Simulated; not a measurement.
**Structure optimisation: lithium, simple cubic**

The calculation used an electronic-structure code, DFT, RPBE, plane waves (420 eV) with PAW, scalar-relativistic. The PAW files were generated under PBE, with cores re-solved for the functional.

k-point mesh 11×11×11, Fermi-Dirac smearing 0.1 eV, no spin polarisation. Cell and atoms relax.

Starting structure:

```yaml
crystal:
  lattice:
    - [2.85771, 0.00000, 0.00000]
    - [0.00000, 2.85771, 0.00000]
    - [0.00000, 0.00000, 2.85771]
  atoms:
    - { symbol: Li, position: [0.00000, 0.00000, 0.00000] }
```

Problem. What cell does the relaxation end in?

Solution. Pm-3m with a = 2.773 Å; 21.32 Å³ per atom against 23.34 at the start (-8.6 %).

Problem. How much energy does the relaxation gain?

Solution. 6.1 meV per atom.

Path of the relaxation (the plane waves are chosen anew near the end, which can shift the energy a little):

```csv
step,E − E(final) (meV/atom),V (Å³/atom),P (GPa),max force (eV/Å)
0,6.09,23.338,-0.90,0.000
1,2.37,22.549,-0.59,0.000
2,0.00,21.180,0.07,0.000
3,-0.03,21.324,-0.01,0.000
4,0.00,21.324,0.00,0.000
```

The RPBE relaxation behind this needed 0.88 s of wall time on 2 threads of Intel Xeon 6975P-C (Granite Rapids). The host was shared with other jobs. The program was a development build.
